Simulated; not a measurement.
Computed with an electronic-structure code, DFT PBE, scalar-relativistic, plane waves, PAW. Settings: cutoff 420 eV, Γ-centred meshes spaced at most about 0.3 Å⁻¹, and about 0.25 Å⁻¹ or finer for metals (2π included), Gaussian smearing. No spin polarisation.

Each guess is relaxed in cell and atoms at zero pressure, on a coarse mesh first where it starts far from rest and then on a converged one. The steps can't lower the symmetry of the start, but it can rise. Energies are static (0 K, no zero-point motion).

Two unrelaxed guesses for Y3SiO:

A.

```cif
data_structure
_symmetry_space_group_name_H-M 'P6/mmm'
_symmetry_Int_Tables_number 191
_cell_length_a 5.1969
_cell_length_b 5.1969
_cell_length_c 4.0118
_cell_angle_alpha 90.000
_cell_angle_beta 90.000
_cell_angle_gamma 120.000
_cell_volume 93.83
loop_
_atom_site_label
_atom_site_type_symbol
_atom_site_symmetry_multiplicity
_atom_site_Wyckoff_symbol
_atom_site_fract_x
_atom_site_fract_y
_atom_site_fract_z
_atom_site_occupancy
Y1 Y 3 g 0.50000 0.00000 0.50000 1
Si1 Si 1 b 0.00000 0.00000 0.50000 1
O1 O 1 a 0.00000 0.00000 0.00000 1
```

B.

```cif
data_structure
_symmetry_space_group_name_H-M 'Pm-3m'
_symmetry_Int_Tables_number 221
_cell_length_a 4.6332
_cell_length_b 4.6332
_cell_length_c 4.6332
_cell_angle_alpha 90.000
_cell_angle_beta 90.000
_cell_angle_gamma 90.000
_cell_volume 99.46
loop_
_atom_site_label
_atom_site_type_symbol
_atom_site_symmetry_multiplicity
_atom_site_Wyckoff_symbol
_atom_site_fract_x
_atom_site_fract_y
_atom_site_fract_z
_atom_site_occupancy
Y1 Y 3 c 0.00000 0.50000 0.50000 1
Si1 Si 1 b 0.50000 0.50000 0.50000 1
O1 O 1 a 0.00000 0.00000 0.00000 1
```

Question: Do they relax into the same structure? If not, which is lower?

Answer: No. A ends lower, by 232 meV/atom. A: P6/mmm at 18.8 Å³/atom → P6/mmm at 25.4 Å³/atom; B: Pm-3m at 19.9 Å³/atom → Pm-3m (antiperovskite type) at 30.1 Å³/atom. Counting Si or Y atoms around O (for each partner element, those within 1.25 times its shortest distance or 1.15 times the sum of covalent radii, where it is the nearest in units of that sum or under 1.3; the shortest distance is added where it is long for a bond), the end of A has O 2 and the end of B has O 12 from 3.8 Å. End of A. Conventional cell: a = 6.416 Å, c = 3.568 Å. Y is surrounded by 2 Si at 3.21 Å, 4 Y at 3.21 Å, 2 Y at 3.57 Å and 4 O at 3.67 Å; Si is surrounded by 2 O at 1.78 Å and 6 Y at 3.21 Å; O is surrounded by 2 Si at 1.78 Å, 2 O at 3.57 Å and 12 Y at 3.67 Å. End of B. Conventional cell: a = 5.318 Å. Y has 2 Si at 2.66 Å, 4 O at 3.76 Å and 8 Y at 3.76 Å; Si is surrounded by 6 Y at 2.66 Å; around O lie 12 Y at 3.76 Å (long contacts).

Cells without such a test can be saddle points. Shaken at random and relaxed again, the end of B falls into a cell with space group Amm2 (No. 38), 1.46 eV/atom lower, so it is a saddle point or a shallow minimum. Neither end is the lowest form computed: that has the antiperovskite type, space group Pm-3m (No. 221) and lies 1.27 eV/atom below the better end. A magnetic state wasn't ruled out in cells without spin, among them P6/mmm, Pm-3m. Some candidate types were left out of the draw beforehand, so a known form may be missing.
